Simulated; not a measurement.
Level of theory: DFT PBE, scalar-relativistic, plane waves, PAW. All cells share a 420 eV cutoff and Γ-centred k meshes spaced at most about 0.3 Å⁻¹ (2π included). No spin polarisation.

Temperature and zero-point effects are left out.

Compare these two cells of MgCdC₄N₄, each relaxed at this level.

1.

Space group P-43m (No. 215). a = 6.281 Å, b = 6.281 Å, c = 6.281 Å, α = 90.00°, β = 90.00°, γ = 90.00°
```tsv
atom	site	symmetry	x	y	z
Mg	1b	-43m	0.5000	0.5000	0.5000
Cd	1a	-43m	0.0000	0.0000	0.0000
C	4e	.3m	0.2047	0.2047	0.2047
N	4e	.3m	0.3117	0.3117	0.3117
```

2.

Space group Cmmm (No. 65). a = 7.876 Å, b = 7.913 Å, c = 7.884 Å, α = 90.00°, β = 90.00°, γ = 90.00°
```tsv
atom	site	symmetry	x	y	z
Mg	2c	mmm	0.5000	0.0000	0.5000
Cd	2a	mmm	0.0000	0.0000	0.0000
C	8o	.m.	0.2089	0.0000	0.7913
N	8o	.m.	0.3135	0.0000	0.6865
```

**Question.** Which form is favoured at zero pressure, and by what margin per atom?

**Answer.** Cell 1 is lower, by 157 meV/atom. Cell 1 has space group P-43m (No. 215), 24.8 Å³/atom and a gap of 6.15 eV on its mesh; cell 2 has space group Cmmm (No. 65), 24.6 Å³/atom and a gap of 3.34 eV. The shortest distance is 1.16 Å (C–N) in cell 1 and 1.17 Å (C–N) in cell 2. Even the lower one lies +0.08 eV/atom against the reference forms of the elements (uncorrected), a margin that errors in the energy of the gaseous reference can exceed. In cell 1, around Mg lie 4 N at 2.05 Å; Cd is surrounded by 4 C at 2.23 Å; C has 1 N at 1.16 Å and 1 Cd at 2.23 Å; N is surrounded by 1 C at 1.16 Å and 1 Mg at 2.05 Å. In cell 2, Mg has 4 N at 2.08 Å; Cd has 4 C at 2.33 Å; C is surrounded by 1 N at 1.17 Å and 1 Cd at 2.33 Å; N is surrounded by 1 C at 1.17 Å and 1 Mg at 2.08 Å. Both come from invented guesses.

Weakly bound directions are ill-defined at this level, which has no dispersion term (Cmmm), and this can change margins and order among such cells. Kohn–Sham gaps at this level usually fall short of measured ones. Cells relaxed within their symmetry can be saddle points.
